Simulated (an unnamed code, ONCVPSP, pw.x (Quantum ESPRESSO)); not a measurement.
**pw.x on bcc Ti: one setting changed**

Potential: optimised norm-conserving Vanderbilt (ONCV), ONCVPSP 4.0.1.1 (patched build), PBE; core [Ne], reference 3s2 3p6 3d2 4s2; waves: 3s+4s: rc 1.50 bohr, ncon 3, nbas 6, qcut 10.1 1/bohr, 2 projectors; 3p: rc 1.05 bohr, ncon 3, nbas 7, qcut 8.1 1/bohr, 2 projectors, debl 3.1 Ha; 3d: rc 1.75 bohr, ncon 4, nbas 8, qcut 10.7 1/bohr, 2 projectors, debl 3.7 Ha; local part: polynomial inside 0.95 bohr (lpopt 2, dvloc0 0 Ha); core correction: Teter function, fcfact 5, rcfact 1.05.

The reference run (k-mesh 14³, cutoffs 140/560 Ry, Fermi–Dirac 0.01 Ry, mixing_beta 0.4, conv_thr 1e-9, no spin) gives 0.36 GPa at 17.343 Å³/atom, where all-electron LAPW gives 0.23 GPa. This run, with its own iteration cap, changes electron_maxstep to 2, a wrong or extreme entry chosen on purpose.

```
&control
  calculation='scf', prefix='x', pseudo_dir='./', outdir='./tmp', tstress=.true., disk_io='none'
/
&system
  ibrav=0, nat=1, ntyp=1, ecutwfc=140, ecutrho=560, nbnd=14,
  occupations='smearing', smearing='fd', degauss=0.01
/
&electrons
  conv_thr=1e-09, mixing_beta=0.4, electron_maxstep=2
/
ATOMIC_SPECIES
Ti 1.0 Ti.UPF
CELL_PARAMETERS angstrom
  -1.63062743 1.63062743 1.63062743
  1.63062743 -1.63062743 1.63062743
  1.63062743 1.63062743 -1.63062743
ATOMIC_POSITIONS crystal
Ti 0.0000 0.0000 0.0000
K_POINTS automatic
14 14 14 0 0 0
```

```bash
pw.x < Ti.scf.in > Ti.scf.out
```

How does the run end?

It does not reach self-consistency within its iteration cap.

```
Message from routine setup:
     using ibrav=0 with symmetry is DISCOURAGED, use correct ibrav instead
     lattice parameter (alat)  =       5.3372  a.u.
     unit-cell volume          =     117.0364 (a.u.)^3
     number of electrons       =        12.00
     number of Kohn-Sham states=           14
     kinetic-energy cutoff     =     140.0000  Ry
     charge density cutoff     =     560.0000  Ry
     scf convergence threshold =      1.0E-09
     Exchange-correlation= PBE
     number of k points=   104  Fermi-Dirac smearing, width (Ry)=  0.0100
     iteration #  1     ecut=   140.00 Ry     beta= 0.40
     total energy              =    -118.71474997 Ry
     estimated scf accuracy    <       0.03703629 Ry
     iteration #  2     ecut=   140.00 Ry     beta= 0.40
     total energy              =    -118.72148594 Ry
     estimated scf accuracy    <       0.00040184 Ry
     convergence NOT achieved after   2 iterations: stopping
     Message from routine punch:
     Nothing written, as per user request (disk_io='none')
```

The run took about 62 s on one core of a shared host (Neoverse-N1, 64 threads, 124 GiB, load 58).

The version of Quantum ESPRESSO was 7.5.
